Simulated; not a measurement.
**Elastic response of random alloy of the diamond Si-Ge line, x = 0.75 (64 atoms)**

How stiff is random alloy of the diamond Si-Ge line, x = 0.75 (64 atoms)?

Program: an electronic-structure code. Level of theory: Kohn-Sham DFT, PBE, PAW (set soft_2), plane waves. Results are calculated unless marked as measured.

**1. The starting structure**

The cell holds 64 atoms: 48 Ge and 16 Si. Its edges and angles: a = 11.374 Å, b = 11.374 Å, c = 11.374 Å, α = 90.0°, β = 90.0°, γ = 90.0°. It derives from Si and Ge. Diamond Si-Ge: 64 atoms, 48 of 64 Si sites given to Ge at random, cell and internal coordinates interpolated linearly between the end members (Vegard's rule); not relaxed, displaced by a Gaussian of 0.02 Å. Lattice constants are starting values near those of PBE.

Limits known from the start: The Brillouin zone is sampled at Γ only.

**2. Single point at the start**

A single point comes first, to see the forces before anything moves.

input.yaml

```yaml
crystal:
  lattice:
    - [11.3745, 0.0, 0.0]
    - [0.0, 11.3745, 0.0]
    - [0.0, 0.0, 11.3745]
  atoms:
    - { symbol: Ge, position: [0.99927, 0.9999, 0.99624] }
    - { symbol: Si, position: [0.12788, 0.12185, 0.12352] }
    - { symbol: Si, position: [0.00088, 0.24781, 0.24814] }
    - { symbol: Ge, position: [0.1234, 0.37597, 0.37903] }
    - { symbol: Ge, position: [0.25007, 0.99803, 0.25095] }
    - { symbol: Ge, position: [0.37395, 0.12497, 0.37707] }
    - { symbol: Ge, position: [0.24869, 0.25002, 0.99846] }
    - { symbol: Ge, position: [0.37472, 0.37545, 0.12326] }
    - { symbol: Ge, position: [0.9994, 0.99958, 0.49888] }
    - { symbol: Si, position: [0.12291, 0.1225, 0.62473] }
    - { symbol: Ge, position: [0.99953, 0.25392, 0.74572] }
    - { symbol: Ge, position: [0.1252, 0.37565, 0.87739] }
    - { symbol: Ge, position: [0.25088, 0.99852, 0.75] }
    - { symbol: Si, position: [0.37595, 0.12445, 0.87636] }
    - { symbol: Si, position: [0.24672, 0.25304, 0.50258] }
    - { symbol: Ge, position: [0.37441, 0.37607, 0.62508] }
    - { symbol: Ge, position: [0.99854, 0.50015, 0.00176] }
    - { symbol: Ge, position: [0.12433, 0.62434, 0.12487] }
    - { symbol: Ge, position: [0.00076, 0.75225, 0.24888] }
    - { symbol: Ge, position: [0.12589, 0.87538, 0.37173] }
    - { symbol: Si, position: [0.24926, 0.49977, 0.24993] }
    - { symbol: Ge, position: [0.37557, 0.62141, 0.37508] }
    - { symbol: Ge, position: [0.24881, 0.74747, 0.00092] }
    - { symbol: Si, position: [0.37629, 0.87385, 0.12648] }
    - { symbol: Ge, position: [0.99933, 0.50012, 0.49807] }
    - { symbol: Ge, position: [0.12779, 0.62032, 0.62484] }
    - { symbol: Si, position: [0.00122, 0.74642, 0.74967] }
    - { symbol: Si, position: [0.12486, 0.87645, 0.87719] }
    - { symbol: Ge, position: [0.24929, 0.49757, 0.7524] }
    - { symbol: Ge, position: [0.37714, 0.62419, 0.87562] }
    - { symbol: Ge, position: [0.25067, 0.751, 0.50036] }
    - { symbol: Si, position: [0.37747, 0.87194, 0.62683] }
    - { symbol: Ge, position: [0.50067, 0.99962, 0.00206] }
    - { symbol: Ge, position: [0.62088, 0.12704, 0.12568] }
    - { symbol: Ge, position: [0.49801, 0.25076, 0.24947] }
    - { symbol: Ge, position: [0.62955, 0.37823, 0.37577] }
    - { symbol: Ge, position: [0.74874, 0.99897, 0.24943] }
    - { symbol: Ge, position: [0.87401, 0.12341, 0.37396] }
    - { symbol: Ge, position: [0.74951, 0.24909, 0.99877] }
    - { symbol: Ge, position: [0.87337, 0.37948, 0.12241] }
    - { symbol: Ge, position: [0.4982, 0.00076, 0.49943] }
    - { symbol: Si, position: [0.62575, 0.12641, 0.62722] }
    - { symbol: Ge, position: [0.50132, 0.24825, 0.75195] }
    - { symbol: Ge, position: [0.6219, 0.3748, 0.87412] }
    - { symbol: Si, position: [0.74813, 0.00104, 0.74968] }
    - { symbol: Ge, position: [0.87679, 0.12239, 0.87649] }
    - { symbol: Ge, position: [0.75088, 0.25022, 0.49751] }
    - { symbol: Si, position: [0.87456, 0.37228, 0.62134] }
    - { symbol: Ge, position: [0.50577, 0.50171, 0.00315] }
    - { symbol: Ge, position: [0.62425, 0.62622, 0.12623] }
    - { symbol: Ge, position: [0.50106, 0.75001, 0.2496] }
    - { symbol: Ge, position: [0.62136, 0.87607, 0.37574] }
    - { symbol: Ge, position: [0.75197, 0.49952, 0.25306] }
    - { symbol: Si, position: [0.87421, 0.62279, 0.37665] }
    - { symbol: Ge, position: [0.74918, 0.74779, 0.00022] }
    - { symbol: Ge, position: [0.87633, 0.87542, 0.12587] }
    - { symbol: Ge, position: [0.50722, 0.50144, 0.50269] }
    - { symbol: Si, position: [0.62151, 0.62564, 0.62636] }
    - { symbol: Ge, position: [0.49936, 0.74846, 0.7507] }
    - { symbol: Ge, position: [0.62445, 0.87396, 0.87702] }
    - { symbol: Ge, position: [0.75235, 0.50053, 0.7492] }
    - { symbol: Ge, position: [0.8759, 0.62646, 0.87611] }
    - { symbol: Ge, position: [0.74744, 0.74941, 0.50063] }
    - { symbol: Si, position: [0.87609, 0.87669, 0.62633] }
kpoints:
  mp_grid: { grid: [1, 1, 1] }
hamiltonian:
  xc: pbe
scf:
  occupations: { method: fixed }
output:
  forces: true
```

Started as:

```bash
$ dft run input.yaml --threads 4 --pin off --max-ram 8192MiB --backend cpu --events-out ev --progress --plain --runs-dir out
```

Numbers of over 12 decimals in the logs are rounded to 6 here.

Log:

```text
Engine: dft, aarch64-unknown-linux-gnu
Pseudopotentials: kind: paw
Pseudopotential: Ge, paw, valence charge 14, recommended cutoff 420 eV (normal), Ge.paw
Pseudopotential: Si, paw, valence charge 4, recommended cutoff 420 eV (normal), Si.paw
Functional definition: PBE
  parameter kappa = 0.804
  parameter beta = 0.066725
  exchange = pbe_x(kappa = kappa, mu = beta*pi^2/3)
  correlation = pbe_c(beta = beta)
Crystal: 64 atoms, lattice volume = 1471.624 Å³
Basis set: ecut = 420 eV, 28671 PW (Γ), exchange–correlation on 160×160×160 points (8 copies of the dense FFT grid, shifted against one another)
Bands: 442, of which v1, the nominal top of the filled ones, is band 368 counted from 1 (367 counted from 0)
Symmetry: 1 space group operations
Space group: P1 (ITA 1), of the structure as read, at distance tolerance 1.1e-4 Å
k-points: 1
Non-local potential: Ge, projectors of the file, l = 0: 2, l = 1: 2, l = 2: 3, l = 3: 1
Non-local potential: Si, projectors of the file, l = 0: 2, l = 1: 2, l = 2: 2
PAW form: soft (Blöchl's): semilocal exchange-correlation on the pseudo side does not see the compensation charge
PAW one-centre angular grid: Ge, 590 points (default); XC on 64 Gauss nodes
PAW one-centre angular grid: Si, 110 points (default); XC on 64 Gauss nodes
Initial density: superposition of atomic densities (neutral atoms: chi_scale 0, normalization atom), corrected by the library's trained network
Initial wavefunctions: pseudopotential atomic-orbital guess
Functional: x = pbe(κ = 0.804, μ = 0.219515), c = pbe(β = 0.066725)
SCF iter   1: F=—  HF=-216321.971359 eV  |F-HF|=—  |Δ(HF+E_count)|=         —  Δρ=2.16e-3  dr2=6.28e-2  ethr=1.77e-3  ⟨swp⟩=5.0  Hψ=1312  notcnv=0  defer=69
preconditioner: auto → Resta (q_TF=auto, 2.431 Å⁻¹)  ε∞=2.6  [insulator: Δε(μ)=0.183 eV  Ē_g=20.740 eV  n_scr=364 (ndim 8)  ℏωp=26.3 eV  f_vac=0.038  ε∞_Penn≈2.6]
SCF iter   2: F=—  HF=-216321.942175 eV  |F-HF|=—  |Δ(HF+E_count)|=   2.92e-2  Δρ=9.89e-4  dr2=1.63e-2  ethr=8.53e-6  ⟨swp⟩=2.0  Hψ=861  notcnv=0  defer=72
SCF iter   3: F=—  HF=-216321.939472 eV  |F-HF|=—  |Δ(HF+E_count)|=   2.70e-3  Δρ=5.44e-4  dr2=5.43e-3  ethr=2.21e-6  ⟨swp⟩=2.0  Hψ=743  notcnv=0  defer=72
SCF iter   4: F=—  HF=-216321.939341 eV  |F-HF|=—  |Δ(HF+E_count)|=   1.31e-4  Δρ=1.41e-4  dr2=3.57e-4  ethr=7.37e-7  ⟨swp⟩=2.0  Hψ=478  notcnv=0  defer=69
SCF iter   5: F=—  HF=-216321.939324 eV  |F-HF|=—  |Δ(HF+E_count)|=   1.68e-5  Δρ=5.64e-5  dr2=3.24e-4  ethr=4.85e-8  ⟨swp⟩=2.0  Hψ=741  notcnv=0  defer=69
SCF iter   6: F=—  HF=-216321.939316 eV  |F-HF|=—  |Δ(HF+E_count)|=   8.66e-6  Δρ=2.72e-5  dr2=1.21e-5  ethr=4.40e-8  ⟨swp⟩=2.0  Hψ=446  notcnv=0  defer=69
SCF iter   7: F=—  HF=-216321.940765 eV  |F-HF|=—  |Δ(HF+E_count)|=   1.45e-3  Δρ=1.04e-5  dr2=2.62e-6  ethr=1.65e-9  ⟨swp⟩=2.0  Hψ=740  notcnv=0  defer=69
SCF iter   8: F=—  HF=-216321.940765 eV  |F-HF|=—  |Δ(HF+E_count)|=   4.24e-7  Δρ=4.02e-6  dr2=2.52e-7  ethr=3.56e-10  ⟨swp⟩=2.0  Hψ=714  notcnv=0  defer=69
SCF iter   9: F=-216321.940765 eV  HF=-216321.940765 eV  |F-HF|=4.27e-8  |Δ(HF+E_count)|=   4.23e-8  Δρ=1.23e-6  dr2=7.21e-8  ethr=1.36e-11  ⟨swp⟩=4.0  Hψ=1243  notcnv=0
SCF 1 converged in 9 iterations: F = -216321.940765 eV  dr2 = 7.21e-8
  greatest PAW one-centre occupation: 0.998 electrons in one spin orbital (limit 2), on the Ge atom at site 34 (counted from 0), in its partial waves of l = 2
SCF converged after 9 iterations
Free energy (F): -216321.940765 eV
Harris-Foulkes:  -216321.940765 eV  (|F-HF|=4.27e-8)
Internal energy: -216321.940765 eV  (E = F + TS)
E sigma→0 (E₀):  -216321.940765 eV
Fermi energy:    7.565702 eV
--- Per-component energies (eV) ---
  E_band       = -7578.976036
  E_kinetic    = 5978.095949
  E_local      = -131733.927625  (includes V_loc(G=0)·N_el)
  E_nonlocal   = 20520.342085
  E_hartree    = 58301.454897
  E_xc         = -4491.058866
  E_vxc        = -3825.229321  (∫ρ·V_xc dr)
  E_paw        = -105190.030008  (= ΣΔE_a)
  E_vpaw       = -15121.206983  (= ΣTr[D̂ρ^β])
  E_aug_tail   = 0.014388  (compensation charges beyond the density's cutoff)
  E_ewald      = -59706.831584
  E_smearing   = -0.000000  (= −TS)
  E_closure    = -0.000000  (closes the sum)
  Σ components = -216321.940765   (vs F -216321.940765, Δ=0.00e0)
--- Forces (eV/Å), atoms counted from 1 ---
  atom   1  Ge     0.71026942    -0.17403791     0.63892766
  atom   2  Si    -0.50020939     0.35612225     0.22579473
  atom   3  Si     0.16724466     0.05103081    -0.19159096
  atom   4  Ge     0.30590052    -0.47432618    -0.94758917
  atom   5  Ge     0.33566761     0.23210054    -0.64625860
  atom   6  Ge    -0.51927427     0.53914853     0.12557255
  atom   7  Ge     0.28529094    -0.61727679     0.17072077
  atom   8  Ge    -0.27815809     0.33632128     0.26913217
  atom   9  Ge     0.07505993    -0.07750737     0.41084737
  atom  10  Si     0.41356521     0.50143036    -0.16082238
  atom  11  Ge     0.07183826    -0.53818028     0.05667835
  atom  12  Ge    -0.37463724    -0.08083856    -0.24233226
  atom  13  Ge     0.01300049     0.06002178     0.03419785
  atom  14  Si    -0.09237267    -0.10096549    -0.10628742
[...]
atom  63  Ge     0.31802814    -0.07311095     0.33621712
  atom  64  Si    -0.18881643    -0.34802189     0.34963408
  max |Σ_I F_I| component: 2.68e-5 eV/Å
```

Wall time 15 s (4 threads of Arm Neoverse V1, shared host); peak memory 1.9 GiB; 59 s of CPU time.

The r.m.s. force at the start is 0.36 eV/Å.

**3. Cell and atoms relaxed**

Cell and atoms are freed together, to release stress as well as forces.

input.yaml

```yaml
crystal:
  lattice:
    - [11.3745, 0.0, 0.0]
    - [0.0, 11.3745, 0.0]
    - [0.0, 0.0, 11.3745]
  atoms:
    [... the 64 atom lines of step 2 ...]
kpoints:
  mp_grid: { grid: [1, 1, 1] }
hamiltonian:
  xc: pbe
scf:
  occupations: { method: fixed }
output:
  forces: true
relax:
  f_tol: 0.05
  max_steps: 150
  cell: {}
```

Log:

```text
[...]
Crystal: 64 atoms, lattice volume = 1471.624 Å³
Basis set: ecut = 420 eV, 28671 PW (Γ), exchange–correlation on 160×160×160 points (8 copies of the dense FFT grid, shifted against one another)
Bands: 442, of which v1, the nominal top of the filled ones, is band 368 counted from 1 (367 counted from 0)
Symmetry: 1 space group operations
[...]
k-points: 1
[...]
SCF iter   1: F=—  HF=-216321.971360 eV  |F-HF|=—  |Δ(HF+E_count)|=         —  Δρ=2.16e-3  dr2=6.28e-2  ethr=1.77e-3  ⟨swp⟩=5.0  Hψ=1312  notcnv=0  defer=69
[...]
SCF iter   9: F=-216321.940765 eV  HF=-216321.940765 eV  |F-HF|=4.28e-8  |Δ(HF+E_count)|=   4.22e-8  Δρ=1.23e-6  dr2=7.20e-8  ethr=1.36e-11  ⟨swp⟩=4.0  Hψ=1243  notcnv=0
SCF 1 converged in 9 iterations: F = -216321.940765 eV  dr2 = 7.20e-8
[...]
relax step   1: F+E_penalty+E_count = -216321.94076532 eV  Δ(F+E_penalty+E_count) = +0.000e0 eV  max|allowed force component| = 1.000e0 eV/Å  Δτ_max = 0.0000 Å  P = -0.166 GPa  Ω = 1471.624 Å³  (9 SCF iters, dr2 threshold 1.00e-7 eV, accepted)
[...]
relax step   2: F+E_penalty+E_count = -216322.85554116 eV  Δ(F+E_penalty+E_count) = -9.148e-1 eV  max|allowed force component| = 2.441e-1 eV/Å  Δτ_max = 0.1412 Å  P = +0.052 GPa  Ω = 1464.136 Å³  energy of the carried Pulay correction = +1.205e-3 eV  (8 SCF iters, dr2 threshold 6.40e-6 eV, accepted)
[...]
relax step   3: F+E_penalty+E_count = -216322.91714124 eV  Δ(F+E_penalty+E_count) = -6.160e-2 eV  max|allowed force component| = 2.161e-2 eV/Å  Δτ_max = 0.0294 Å  P = +0.010 GPa  Ω = 1465.013 Å³  energy of the carried Pulay correction = +1.064e-3 eV  (6 SCF iters, dr2 threshold 3.72e-6 eV, accepted)
[...]
relax step   4: F+E_penalty+E_count = -216322.91865594 eV  Δ(F+E_penalty+E_count) = -1.515e-3 eV  max|allowed force component| = 2.519e-3 eV/Å  Δτ_max = 0.0048 Å  P = +0.001 GPa  Ω = 1465.204 Å³  energy of the carried Pulay correction = +1.033e-3 eV  (6 SCF iters, dr2 threshold 2.56e-8 eV, accepted)
[...]
relax step   5: F+E_penalty+E_count = -216322.91772501 eV  Δ(F+E_penalty+E_count) = +9.309e-4 eV  max|allowed force component| = 2.511e-3 eV/Å  Δτ_max = 0.0000 Å  P = +0.001 GPa  Ω = 1465.204 Å³  stress off target by 5.31e-3 GPa  SCF on the basis re-selected at this cell (its energy is not comparable with the rows above)  (5 SCF iters)
basis re-selected at this cell: Δ(F+E_penalty+E_count) = +9.309e-4 eV, ΔP = -0.000 GPa vs the last step (what re-selecting the basis moved, of the pressure what is left beyond the Pulay correction that the steps carried, after the strain that the cell walked since its last selection, [...]
SCF converged after 5 iterations
Free energy (F): -216322.917725 eV
[...]
Internal energy: -216322.917725 eV  (E = F + TS)
E sigma→0 (E₀):  -216322.917725 eV
Fermi energy:    7.584487 eV
[...]
--- Forces (eV/Å), atoms counted from 1 ---
  atom   1  Ge    -0.00056371    -0.00116908    -0.00126205
  atom   2  Si     0.00006420     0.00052456     0.00165398
  atom   3  Si     0.00008201    -0.00067352    -0.00147743
  atom   4  Ge     0.00106289    -0.00012843     0.00054235
  atom   5  Ge    -0.00001224     0.00024168    -0.00111691
  atom   6  Ge    -0.00024767     0.00181758    -0.00045020
  atom   7  Ge     0.00033676     0.00063915    -0.00088473
  atom   8  Ge    -0.00009414     0.00059082     0.00141644
  atom   9  Ge    -0.00018645     0.00010477    -0.00102150
  atom  10  Si     0.00068916    -0.00010550    -0.00031144
  atom  11  Ge     0.00021657    -0.00038609     0.00188579
  atom  12  Ge    -0.00026815     0.00108243     0.00099215
  atom  13  Ge     0.00092265     0.00028441    -0.00116535
  atom  14  Si     0.00065417    -0.00105997     0.00043177
[...]
atom  63  Ge     0.00115525    -0.00029824    -0.00168303
  atom  64  Si     0.00195682    -0.00044014    -0.00096798
  max |Σ_I F_I| component: 1.75e-6 eV/Å
--- Stress (GPa, compression-positive) ---
        0.001461      -0.000143       0.000135
       -0.000143      -0.004118       0.000446
        0.000135       0.000446       0.005281
  P = ⅓ Tr σ = 0.0009 GPa (0.009 kbar)
--- Relaxed structure (4 steps of the walk, 4 accepted, 1 SCFs on fresh bases) ---
  F+E_penalty+E_count = -216322.91772501 eV   max|allowed force component| = 2.511e-3 eV/Å   (the final SCF, on the basis selected at the relaxed cell)
  cell:  # Å, volume = 1465.2045 Å³
    - [11.358307, 0.000890474, 0.000286639]
    - [0.000890474, 11.360125, -0.000566329]
    - [0.000286639, -0.000566329, 11.355376]
  atoms:
    - { symbol: Ge, position: [1.003465, 0.999743, 0.998923] }
    - { symbol: Si, position: [0.123750, 0.125165, 0.125369] }
    - { symbol: Si, position: [0.00379521, 0.247004, 0.248609] }
    - { symbol: Ge, position: [0.126130, 0.371646, 0.373913] }
[...]
- { symbol: Si, position: [0.875519, 0.875653, 0.629445] }
```

Elapsed: 70 s, on 4 threads; peak memory 1.9 GiB; 4.5 min of CPU time.

The relaxation converged after 4 steps, with a largest force component of 0.0025 eV/Å.

[end of part 1 of 3]

[Logs are printed without paths, hosts, clocks, repeated set-up lines and the standing remarks that a program may print on its own settings, such as how far it seeks lower states.]

[Hosts, paths, dates, database ids (printed as entryN), source tags and the programs' standing remarks are cut or masked in the printed files.]
